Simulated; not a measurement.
LuSe (rocksalt structure)

Level of theory: DFT, PBE, scalar-relativistic, no spin polarisation; plane waves to 420 eV with PAW datasets, 10×10×10 k-mesh, Gaussian smearing of 0.05 eV. The datasets are the program's generated set soft_2.

```xyz
2
Lattice="0.0000 2.8192 2.8192 2.8192 0.0000 2.8192 2.8192 2.8192 0.0000" Properties=species:S:1:pos:R:3 pbc="T T T"
Lu    2.8192    2.8192    2.8192
Se    0.0000    0.0000    0.0000
```

The start was a prototype's sites filled with these elements; the Crystallography Open Database holds the compound in this structure.

Task: Which orbitals carry the states at the Fermi level, and how many states are there?

Result: Within 0.1 eV of it: Lu 5d 83 %, Se 4p 8 % (shares among the projected shells). The density of states at the Fermi level is about 1 states/eV per cell, averaged over 0.3 eV.

Density of states (tetrahedra, averaged over 0.5 eV; states/eV per cell of 2 atoms; energy in eV from the Fermi level; projections on Löwdin-orthogonalised atomic orbitals, summed over sites):

| E | total | Lu 4f | Lu 5d | Se 4p | Lu 6s | Se 4s |
| --- | --- | --- | --- | --- | --- | --- |
| -6.60 | 2.7 | 1.2 | 0.2 | 1.0 | 0.2 | 0.0 |
| -6.10 | 27.5 | 26.2 | 0.2 | 1.0 | 0.1 | 0.0 |
| -5.60 | 1.2 | 0.2 | 0.2 | 0.7 | 0.0 | 0.0 |
| -5.10 | 3.5 | 0.2 | 0.9 | 2.4 | 0.0 | 0.0 |
| -4.60 | 2.4 | 0.1 | 0.5 | 1.7 | 0.0 | 0.0 |
| -4.10 | 1.1 | 0.1 | 0.2 | 0.9 | 0.0 | 0.0 |
| -3.60 | 0.3 | 0.0 | 0.0 | 0.3 | 0.0 | 0.0 |
| -3.10 | 0.0 | 0.0 | 0.0 | 0.0 | 0.0 | 0.0 |
| -2.60 | 0.0 | 0.0 | 0.0 | 0.0 | 0.0 | 0.0 |
| -2.10 | 0.1 | 0.0 | 0.1 | 0.0 | 0.0 | 0.0 |
| -1.60 | 0.2 | 0.0 | 0.2 | 0.0 | 0.0 | 0.0 |
| -1.10 | 0.4 | 0.0 | 0.3 | 0.0 | 0.0 | 0.0 |
| -0.60 | 0.6 | 0.0 | 0.5 | 0.1 | 0.0 | 0.0 |
| -0.10 | 0.9 | 0.0 | 0.8 | 0.1 | 0.1 | 0.0 |
| 0.40 | 1.2 | 0.0 | 0.9 | 0.1 | 0.1 | 0.0 |
| 0.90 | 1.4 | 0.0 | 1.0 | 0.1 | 0.1 | 0.1 |
| 1.40 | 2.0 | 0.0 | 1.3 | 0.1 | 0.3 | 0.1 |
| 1.90 | 2.7 | 0.0 | 1.8 | 0.2 | 0.5 | 0.1 |
| 2.40 | 3.1 | 0.0 | 2.2 | 0.2 | 0.3 | 0.1 |
| 2.90 | 2.1 | 0.0 | 1.6 | 0.2 | 0.1 | 0.0 |
| 3.40 | 3.9 | 0.0 | 2.7 | 0.4 | 0.1 | 0.1 |
| 3.90 | 1.7 | 0.0 | 0.8 | 0.2 | 0.1 | 0.1 |

The calculation's cell holds 41 valence electrons, an odd number. Without magnetic order each band takes two, so one stays part-filled and the crystal must be a metal. (Only strong correlation, outside this picture, could make a Mott insulator of it.) A formal count (Lu³⁺, Se²⁻) leaves 1 electron a formula unit beyond the anions' closed shells. It goes into the bands above the anion p states, which fits the metal found.

Spin–orbit coupling, which matters for such heavy elements, is left out. Spin polarisation wasn't tried.

Time and hardware: the PBE single point behind this (2 atoms in its input) needed 22 s of wall time on 2 threads of Arm Neoverse N1, with a peak memory of 0.38 GiB. The command was `dft run input.yaml --threads 2 --pin off --max-ram 3072MiB --backend cpu --events-out ev --progress --plain --runs-dir out`. The host was shared, and the program was a development build.
